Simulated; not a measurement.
ZnO (h-MgO type) at its r2SCAN geometry, run at 3 levels of theory. No spin polarisation and no zero-point or thermal motion; the cell was built from a prototype and may be hypothetical.

The LDA input:
```yaml
crystal:
  lattice:
    - [3.4165335104, 0.0, 0.0]
    - [-1.7082667552, 2.9588048129, 0.0]
    - [0.0, 0.0, 4.4775675786]
  atoms:
    - { symbol: Zn, position: [0.3333333333, 0.6666666667, 0.25] }
    - { symbol: Zn, position: [0.6666666667, 0.3333333333, 0.75] }
    - { symbol: O, position: [0.6666666667, 0.3333333333, 0.25] }
    - { symbol: O, position: [0.3333333333, 0.6666666667, 0.75] }
kpoints:
  mp_grid: { grid: [12, 12, 6] }
  band_path:
    path:
      - [0.0, 0.0, 0.0]
      - [0.5, 0.0, 0.0]
      - [0.3333333333, 0.3333333333, 0.0]
      - [0.0, 0.0, 0.5]
      - [0.5, 0.0, 0.5]
      - [0.3333333333, 0.3333333333, 0.5]
    npoints: 1
hamiltonian:
  xc: lda
scf:
  occupations: { method: fixed }
  n_extra_bands: 5
output:
  forces: true
  stress: true
  eigenvalues: true
```

Main results, then, where recorded, the levels near the gap in eV from the Fermi energy (columns number the bands from 0), one row a point of the path (Γ, M, K, A, L, H):
```
Crystal: 4 atoms, lattice volume = 45.263 Å³
Symmetry: 24 space group operations
Space group: P63/mmc (ITA 194)
```
```
Basis set: ecut = 420 eV, 891 PW (Γ)
k-points: 76 of 864
SCF 1 converged in 7 iterations: F = -7603.654309 eV  dr2 = 5.05e-8
Free energy (F): -7603.654309 eV
Fermi energy:    7.381331 eV
--- Stress (GPa, compression-positive) ---
       -6.846156       0.000000       0.000000
        0.000000      -6.846156       0.000000
        0.000000       0.000000      -5.150025
  P = ⅓ Tr σ = -6.2808 GPa (-62.808 kbar)
```
```tsv
band_15	band_16	band_17	band_18	band_19	band_20
-0.826	-0.068	-0.068	0.945	4.763	9.817
-2.547	-1.500	-1.330	5.807	6.333	7.741
-2.428	-1.964	-1.964	7.312	7.312	7.740
-0.381	-0.381	-0.381	4.287	4.287	11.303
-1.900	-0.355	-0.355	6.028	6.028	8.664
-3.208	0.000	0.000	8.098	8.098	8.288
```

With LDA the valence top lies at H and the conduction bottom at Γ, 0.94 eV higher; the smallest vertical gap, at Γ, is 1.01 eV.

r2SCAN. Against the first input these blocks differ (the band path and keys that only write files left aside):
```yaml
hamiltonian:
  xc: r2scan
```

```
Basis set: ecut = 500 eV, 1181 PW (Γ)
k-points: 76 of 864
SCF 1 converged in 8 iterations: F = -7789.616620 eV  dr2 = 5.58e-8
Free energy (F): -7789.616620 eV
Fermi energy:    7.427102 eV
--- Stress (GPa, compression-positive) ---
        0.022958       0.000000       0.000000
        0.000000       0.022958       0.000000
        0.000000       0.000000       0.004213
  P = ⅓ Tr σ = 0.0167 GPa (0.167 kbar)
```
```tsv
band_15	band_16	band_17	band_18	band_19	band_20
-0.777	-0.030	-0.030	1.488	5.666	10.714
-2.533	-1.515	-1.319	6.604	7.048	8.686
-2.424	-1.965	-1.965	8.225	8.225	8.383
-0.338	-0.338	-0.338	4.868	4.868	12.424
-1.880	-0.345	-0.345	6.745	6.745	9.608
-3.187	0.000	0.000	8.954	8.954	9.034
```

With r2SCAN the valence top lies at H and the conduction bottom at Γ, 1.49 eV higher; the smallest vertical gap, at Γ, is 1.52 eV. The mean stress is close to zero (0.02 GPa).

Problem. Another run on the same cell gave
```
Basis set: ecut = 500 eV, 1181 PW (Γ)
k-points: 21 of 144
SCF 1 stopped early in 5 iterations: F = -7789.629326 eV  dr2 = 7.77e-6
SCF 2 stopped early in 6 iterations: F = -7786.067412 eV  dr2 = 1.13e-5
hybrid outer 1: dexx = +1.861e-2 eV, tail = 6.36e-5 eV
SCF 3 converged in 4 iterations: F = -7786.066678 eV  dr2 = 3.21e-9
hybrid outer 2: dexx = +8.521e-7 eV, tail = 2.39e-8 eV, Δε = 6.93e-3 eV
Free energy (F): -7786.066678 eV
Fermi energy:    5.848227 eV
--- Stress (GPa, compression-positive) ---
       -2.510228       0.000000       0.000000
        0.000000      -2.510228       0.000000
        0.000000       0.000000      -2.690829
  P = ⅓ Tr σ = -2.5704 GPa (-25.704 kbar)
```
```tsv
band_15	band_16	band_17	band_18	band_19	band_20
-0.790	-0.052	-0.052	3.765	8.305	13.388
-2.813	-1.574	-1.306	9.233	9.417	11.539
-2.388	-2.127	-2.127	10.814	11.018	11.018
-0.435	-0.435	-0.435	7.286	7.286	15.004
-1.999	-0.383	-0.383	9.112	9.112	12.511
-3.422	0.000	0.000	11.363	11.363	11.559
```
Which level of theory and mesh gave it?

Solution. It is r2SCAN0, judged by the exchange loop and the size of the gap (a near hybrid could fit too), on 6×6×4; the blocks that differ from the first input, but for the band path:
```yaml
kpoints:
  mp_grid: { grid: [6, 6, 4] }
hamiltonian:
  xc: r2scan0
```
r2SCAN0 gives an indirect gap of 3.77 eV, from H to Γ; the least direct gap is 3.82 eV at Γ. The mean pressure is -2.6 GPa (compression positive), so r2SCAN0 would shrink the cell's volume. The stress of a hybrid is loosely converged here.

The hybrids run on coarser meshes, which limits their stresses and small splittings of levels.

Totals of different functionals can't be compared.

The meshes of the hybrids are coarse, so their gaps aren't converged to the digits shown.

Time and hardware: 6 timed runs behind this (inputs of 4 atoms) took 7.7 s to 3.1 min of wall time each (median 52 s), on 2 threads (processor not recorded). Of these: LDA single point, 7.7 s; r2SCAN single point, 17 s; r2SCAN relaxation, 87 s; r2SCAN0 single point, 3.1 min. Launch command: `dft run input.yaml --threads 2 --pin off --max-ram 2211MiB --backend cpu --events-out ev --progress --plain --runs-dir out`. Each time covers all that its run computed. The program was a development build.
